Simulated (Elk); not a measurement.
Band table of Ir (fcc type), speed of light × 0.8

```
Ir
1.0
     0.00000    1.93588    1.93588
     1.93588    0.00000    1.93588
     1.93588    1.93588    0.00000
Ir
1
Direct
  0.00000 0.00000 0.00000
```

The cell is held at a set volume and isn't relaxed, so it needn't be at zero pressure.

Computed with Elk 11.2.3 (with local patches); functional PBE, with spin–orbit coupling. Settings: a Γ-centred 17×17×17 k mesh, Fermi–Dirac smearing of 0.082 eV, R·Kmax = 7.5, lmax = 8, sphere radii Ir 2.39 bohr, no spin polarisation. Methods: all-electron APW+lo with Dirac cores.

This run: fcc, speed of light scaled by 0.8.

The speed of light is scaled for the sake of the experiment; factors under 1 make relativity stronger than in nature.

Elk adds spin–orbit coupling in a second variation, which leaves splittings of heavy p states low (gaps of thallium halides came out 0.2 eV above those of Dirac's equation). Elk's basis wasn't converged run by run.

Path points, in fractions of the reciprocal vectors: Γ (0.000, 0.000, 0.000), X (0.500, 0.000, 0.500), U (0.625, 0.250, 0.625), K (0.375, 0.375, 0.750), L (0.500, 0.500, 0.500), W (0.500, 0.250, 0.750). The distance column jumps between branches of the path. Levels in eV from the Fermi level; bands 21 to 34, counted from the lowest band of the run. The gap is zero.

```
# k(1/Å) point b21 b22 b23 b24 b25 b26 b27 b28 b29 b30 b31 b32 b33 b34
0.000 Γ -13.13 -13.13 -4.46 -4.46 -4.46 -4.46 -3.11 -3.11 -0.89 -0.89 -0.89 -0.89 13.46 13.46
0.232 - -12.82 -12.82 -4.55 -4.55 -4.34 -4.34 -3.05 -3.05 -1.12 -1.12 -0.82 -0.82 13.98 13.98
0.464 - -11.93 -11.93 -4.95 -4.95 -4.02 -4.02 -2.72 -2.72 -1.65 -1.65 -0.59 -0.59 15.45 15.45
0.695 - -10.57 -10.57 -5.57 -5.57 -3.81 -3.81 -2.01 -2.01 -1.93 -1.93 -0.20 -0.20 16.84 16.84
0.927 - -9.10 -9.10 -6.25 -6.24 -3.81 -3.81 -1.36 -1.36 -1.08 -1.08 0.35 0.35 14.21 14.21
1.159 - -8.24 -8.24 -6.81 -6.81 -2.96 -2.96 -0.29 -0.29 -0.18 -0.18 1.07 1.07 11.25 11.25
1.391 - -8.11 -8.11 -7.16 -7.16 -0.97 -0.97 0.41 0.41 0.76 0.76 1.96 1.96 8.42 8.42
1.623 X -8.16 -8.16 -7.28 -7.28 0.59 0.59 0.66 0.66 0.92 0.92 2.39 2.39 6.87 6.87
1.814 - -8.00 -8.00 -7.16 -7.16 -0.74 -0.74 0.44 0.44 1.55 1.55 3.06 3.06 6.28 6.28
2.005 - -7.59 -7.59 -6.74 -6.74 -2.11 -2.11 -0.17 -0.17 1.29 1.29 4.45 4.45 5.36 5.36
2.197 U -7.14 -7.14 -6.10 -6.10 -3.26 -3.26 -0.94 -0.94 0.77 0.77 3.53 3.53 7.00 7.00
3.190 K -7.14 -7.14 -6.10 -6.10 -3.26 -3.26 -0.94 -0.94 0.77 0.77 3.53 3.53 7.00 7.00
3.406 - -6.73 -6.73 -5.51 -5.51 -4.25 -4.25 -1.74 -1.74 0.11 0.11 2.71 2.71 9.12 9.12
3.621 - -6.93 -6.93 -5.20 -5.20 -4.84 -4.84 -2.26 -2.26 -0.62 -0.62 2.58 2.58 9.02 9.02
3.836 - -8.04 -8.04 -5.25 -5.25 -4.63 -4.63 -2.45 -2.45 -1.34 -1.34 2.03 2.03 10.08 10.08
4.051 - -9.50 -9.50 -5.24 -5.24 -4.25 -4.25 -2.32 -2.32 -1.94 -1.94 0.88 0.88 12.22 12.22
4.266 - -10.93 -10.93 -5.01 -5.01 -4.12 -4.12 -2.47 -2.47 -1.84 -1.84 -0.17 -0.17 14.19 14.19
4.481 - -12.10 -12.10 -4.70 -4.70 -4.22 -4.22 -2.84 -2.84 -1.41 -1.41 -0.73 -0.73 15.11 15.11
4.696 - -12.87 -12.87 -4.50 -4.50 -4.38 -4.38 -3.06 -3.06 -1.04 -1.04 -0.88 -0.88 13.91 13.91
4.912 Γ -13.13 -13.13 -4.46 -4.46 -4.46 -4.46 -3.11 -3.11 -0.89 -0.89 -0.89 -0.89 13.46 13.46
5.146 - -12.82 -12.82 -4.50 -4.50 -4.39 -4.39 -3.05 -3.05 -1.03 -1.03 -0.90 -0.90 13.98 13.98
5.380 - -11.93 -11.93 -4.66 -4.66 -4.27 -4.27 -2.80 -2.80 -1.32 -1.32 -0.81 -0.81 14.90 14.90
5.614 - -10.70 -10.70 -4.74 -4.74 -4.28 -4.28 -2.66 -2.66 -1.21 -1.21 -0.38 -0.38 12.42 12.42
5.849 - -9.59 -9.59 -4.43 -4.43 -4.19 -4.19 -2.92 -2.92 -0.46 -0.46 0.37 0.37 9.50 9.50
6.083 - -9.04 -9.04 -4.60 -4.60 -3.23 -3.23 -2.68 -2.68 0.24 0.24 1.11 1.11 6.52 6.52
6.317 L -8.92 -8.92 -4.67 -4.67 -3.32 -3.32 -1.54 -1.54 0.39 0.39 1.43 1.43 5.01 5.01
6.508 - -8.71 -8.71 -4.68 -4.68 -3.35 -3.35 -2.07 -2.07 0.65 0.65 1.86 1.86 4.90 4.90
6.700 - -8.12 -8.12 -4.90 -4.90 -3.45 -3.45 -2.68 -2.68 0.66 0.66 3.09 3.09 4.64 4.64
6.891 - -7.26 -7.26 -5.37 -5.37 -4.01 -4.01 -2.37 -2.37 0.50 0.50 4.07 4.07 4.85 4.85
7.082 - -6.31 -6.31 -5.85 -5.85 -4.56 -4.56 -1.85 -1.85 0.56 0.56 4.06 4.06 6.28 6.28
7.273 - -6.21 -6.21 -5.47 -5.47 -4.92 -4.92 -1.89 -1.89 1.16 1.16 4.36 4.36 7.44 7.44
7.465 W -6.33 -6.33 -5.17 -5.17 -4.98 -4.98 -2.09 -2.09 1.51 1.51 4.84 4.84 7.43 7.43
7.667 - -6.73 -6.73 -6.03 -6.03 -3.87 -3.87 -1.50 -1.50 1.55 1.55 4.90 4.90 6.60 6.60
7.870 - -7.44 -7.44 -6.72 -6.72 -2.46 -2.46 -0.40 -0.40 1.60 1.60 4.55 4.55 5.73 5.73
8.073 - -7.97 -7.97 -7.15 -7.15 -0.88 -0.88 0.42 0.42 1.63 1.63 3.09 3.09 6.32 6.32
8.276 X -8.16 -8.16 -7.28 -7.28 0.59 0.59 0.66 0.66 0.92 0.92 2.39 2.39 6.87 6.87
```

Timing: the Elk run behind this took 2.4 min on one thread of Arm Neoverse V1. The command was `OMP_NUM_THREADS=1 elk`. The host was shared with other jobs, which can slow a run.
